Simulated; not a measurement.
All numbers below come from DFT PBE, scalar-relativistic, plane waves, PAW, and for the lanthanide a 4f-in-core norm-conserving potential. All cells share a 690 eV cutoff and Γ-centred k meshes spaced at most about 0.3 Å⁻¹ (about 0.25 or finer for metals, 2π included). No spin polarisation in the final relaxations.

Temperature and zero-point effects are left out.

Two forms of HoZnO2 were relaxed alike.

A.

```xyz
4
Lattice="-2.4924 2.4924 3.8047 2.4924 -2.4924 3.8047 2.4924 2.4924 -3.8047" Properties=species:S:1:pos:R:3 pbc="T T T"
Ho    0.0000    0.0000    0.0000
Zn    0.0000    0.0000    3.8047
O     0.0000    0.0000    2.0437
O     0.0000    0.0000    5.5656
```

B.

```xyz
4
Lattice="3.3601 0.0000 0.0000 0.0000 3.3601 0.0000 0.0000 0.0000 4.6035" Properties=species:S:1:pos:R:3 pbc="T T T"
Ho    1.6801    1.6801    2.3017
Zn    0.0000    0.0000    0.0000
O     0.0000    0.0000    2.3017
O     1.6801    1.6801    0.0000
```

Question: Which would you expect to be lower, and how large is the difference?

Answer: B is lower, by 0.79 eV/atom. A has space group I4/mmm (No. 139), 23.6 Å³/atom and no gap on its mesh; B has Ho and Zn ordered on rock salt sites, space group P4/mmm (No. 123), 13.0 Å³/atom and no gap. Counting O atoms around Ho and Zn (those within 1.25 times the shortest such distance or 1.15 times the sum of covalent radii, 1.27 where that leaves under three; the shortest distance is added where it exceeds 1.18 times the sum of covalent radii), A has Ho 2, Zn 2 and B has Ho 6, Zn 6 from 2.3 Å. The denser one is the lower, and pressure would at first widen the difference. Both come from invented guesses. A third cell relaxed alike, in P-6m2, lies 83 meV/atom below the lower of the two.

In I4/mmm, P4/mmm an odd number of valence electrons (the lanthanide is held trivalent, its 4f shell in the core) allows no gap without spin; another valence of the lanthanide, a larger cell or a magnetic state could open one. A magnetic state wasn't ruled out in cells without spin, among them I4/mmm. Cells relaxed within their symmetry can be saddle points.

The lanthanide is trivalent by construction, without f bands, f moments or other valences.

Cost: 3 of the runs behind this (PBE cell relaxation; inputs of 4 atoms) took 2 to 5.8 min of wall time each, on one thread of Arm Neoverse V1. Launch command: `dft run input.yaml --threads 1 --pin off --max-ram 2560MiB --backend cpu --events-out ev --progress --plain --runs-dir out`. The hosts were shared, so the times are rough. The program was a development build.
